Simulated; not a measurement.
input.yaml

```yaml
crystal:
  lattice:
    - [-2.8786617975, 2.8786617975, 2.8786617975]
    - [2.8786617975, -2.8786617975, 2.8786617975]
    - [2.8786617975, 2.8786617975, -2.8786617975]
  atoms:
    - { symbol: Rb, position: [0.0, 0.0, 0.0] }
hamiltonian:
  xc: blyp
  pseudopotentials:
    kind: paw_fr
    paw:
      Rb: "pseudopotentials/Rb.paw"
basis:
  ecutwfc: 420
  fft_grid_basis: typed
kpoints:
  mp_grid: { grid: [8, 8, 8], shift: [0, 0, 0] }
magnetization:
  noncollinear: true
  spin_orbit: true
scf:
  occupations: { method: fermi_dirac, width: 0.1 }
```

and its output:

```
Engine: dft, x86_64-unknown-linux-gnu
Pseudopotentials: kind: paw_fr
Pseudopotential: Rb, paw_fr, valence charge 9, recommended cutoff 420 eV (normal) 
Functional definition: BLYP
  parameter beta = 0.0042
  parameter a = 0.04918
  parameter b = 0.132
  parameter c = 0.2533
  parameter d = 0.349
  exchange = b88_x(beta = beta)
  correlation = lyp_c(a = a, b = b, c = c, d = d)
non-collinear run that drives no moment, with spin-orbit: no starting moment large enough to seed its density (crystal.atoms[].spin), no starting occupations that ask for one, no magnetisation constraint and no magnetic field, so the semilocal B_xc is pinned to zero
Crystal: 1 atoms, lattice volume = 95.418 Å³
Basis set: ecut = 420 eV, 1865 PW (Γ), exchange–correlation on 72×72×72 points (8 copies of the dense FFT grid, shifted against one another)
Bands: 18, of which v1, the nominal top of the filled ones, is band 9 counted from 1 (8 counted from 0)
Symmetry: 48 space group operations + 48 with time reversal
Magnetic group: BNS 229.141 (UNI 1643), of the structure as read, at distance tolerance 4.6e-5 Å
k-points: 29 of 512
Projection manifold: j_resolved (fully-relativistic pseudo-atomic orbitals)
Non-local potential: Rb, projectors of the file, l = 0: 3, l = 1: 4, l = 2: 4
PAW form: soft (Blöchl's): semilocal exchange-correlation on the pseudo side does not see the compensation charge
PAW frozen core: Rb, regenerated for the run's functional, and the local potential with it (the file was generated under x = pbe(κ = 0.804, μ = 0.2195149727645171), c = pbe(β = 0.06672455060314922))
PAW one-centre angular grid: Rb, 110 points (default); XC on 64 Gauss nodes
Initial density: superposition of atomic densities (chi_scale 0.1, normalization cell)
Initial wavefunctions: pseudopotential atomic-orbital guess
Functional: x = b88, c = lyp
SCF iter   1: F=—  HF=-3280.185089 eV  |F-HF|=—  |Δ(HF+E_count)|=         —  Δρ=2.59e-3  dr2=1.46e-2  dr2_m=0.00e0 (ungated)  ethr=3.10e-3  |M|=0.00e0 ∫|m|=0.00e0 μB  |m|>n=0.0e0 m-floor=0.0e0 τ_xc=0.0e0  β_m=0.30  ⟨swp⟩=7.6  Hψ=1620  notcnv=0
spin=Noncollinear: Kerker preconditioning applied to the charge; magnetization (m_x, m_y, m_z) channels mix plain (no charge-response kernel on spin).
SCF iter   2: F=—  HF=-3280.183675 eV  |F-HF|=—  |Δ(HF+E_count)|=   1.41e-3  Δρ=1.97e-3  dr2=9.07e-3  dr2_m=0.00e0 (ungated)  ethr=1.62e-4  |M|=0.00e0 ∫|m|=0.00e0 μB  |m|>n=0.0e0 m-floor=0.0e0 τ_xc=0.0e0  β_m=0.63  ⟨swp⟩=1.3  Hψ=392  notcnv=0
SCF iter   3: F=—  HF=-3280.180156 eV  |F-HF|=—  |Δ(HF+E_count)|=   3.52e-3  Δρ=6.13e-4  dr2=7.29e-4  dr2_m=0.00e0 (ungated)  ethr=1.01e-4  |M|=0.00e0 ∫|m|=0.00e0 μB  |m|>n=0.0e0 m-floor=0.0e0 τ_xc=0.0e0  β_m=0.82  ⟨swp⟩=2.8  Hψ=377  notcnv=0
SCF iter   4: F=—  HF=-3280.180464 eV  |F-HF|=—  |Δ(HF+E_count)|=   3.08e-4  Δρ=2.00e-4  dr2=2.42e-5  dr2_m=0.00e0 (ungated)  ethr=8.10e-6  |M|=0.00e0 ∫|m|=0.00e0 μB  |m|>n=0.0e0 m-floor=0.0e0 τ_xc=0.0e0  β_m=0.91  ⟨swp⟩=2.3  Hψ=373  notcnv=0
SCF iter   5: F=—  HF=-3280.180505 eV  |F-HF|=—  |Δ(HF+E_count)|=   4.09e-5  Δρ=6.67e-5  dr2=8.54e-6  dr2_m=0.00e0 (ungated)  ethr=2.69e-7  |M|=0.00e0 ∫|m|=0.00e0 μB  |m|>n=0.0e0 m-floor=0.0e0 τ_xc=0.0e0  β_m=0.96  ⟨swp⟩=2.3  Hψ=308  notcnv=0
SCF iter   6: F=—  HF=-3280.180548 eV  |F-HF|=—  |Δ(HF+E_count)|=   4.38e-5  Δρ=1.94e-5  dr2=6.36e-7  dr2_m=0.00e0 (ungated)  ethr=9.49e-8  |M|=0.00e0 ∫|m|=0.00e0 μB  |m|>n=0.0e0 m-floor=0.0e0 τ_xc=0.0e0  β_m=0.98  ⟨swp⟩=2.3  Hψ=358  notcnv=0
SCF iter   7: F=-3280.180555 eV  HF=-3280.180555 eV  |F-HF|=2.34e-7  |Δ(HF+E_count)|=   6.58e-6  Δρ=4.70e-6  dr2=3.04e-8  dr2_m=0.00e0 (ungated)  ethr=1.11e-9  |M|=0.00e0 ∫|m|=0.00e0 μB  |m|>n=0.0e0 m-floor=0.0e0 τ_xc=0.0e0  ⟨swp⟩=3.0  Hψ=541  notcnv=0
SCF 1 converged in 7 iterations: F = -3280.180555 eV  dr2 = 3.04e-8
SCF converged after 7 iterations
Magnetization: |M| = 0.0000 μB,  M = (+0.0000, +0.0000, +0.0000) μB
Absolute magnetization: 0.0000 μB (∫|m|)
  site 0: m = (+0.0000, +0.0000, +0.0000) μB, |m| = 0.0000 μB  (R = 2.06 Å)
Free energy (F): -3280.180555 eV
Harris-Foulkes:  -3280.180555 eV  (|F-HF|=2.34e-7)
Internal energy: -3280.146404 eV  (E = F + TS)
E sigma→0 (E₀):  -3280.163480 eV
Entropy (-TS):   -0.034151 eV (-34.151 meV/atom)
Fermi energy:    2.168880 eV
--- Per-component energies (eV) ---
  E_band       = -118.551222
  E_kinetic    = 190.462599
  E_local      = -719.545979  (includes V_loc(G=0)·N_el)
  E_nonlocal   = 174.783245
  E_hartree    = 202.857124
  E_xc         = -127.286423
  E_vxc        = -132.436428  (∫ρ·V_xc dr)
  E_paw        = -2632.859601  (= ΣΔE_a)
  E_vpaw       = -37.530152  (= ΣTr[D̂ρ^β])
  E_aug_tail   = -0.000001  (compensation charges beyond the density's cutoff)
  E_ewald      = -368.634603
  E_core_change = 0.077236  (= ΣΔE_core)
  E_smearing   = -0.034151  (= −TS)
  E_closure    = -0.000000  (closes the sum)
  Σ components = -3280.180555   (vs F -3280.180555, Δ=0.00e0)
```

The run behind this took 4 s on one thread (processor not recorded). The program was a development build.
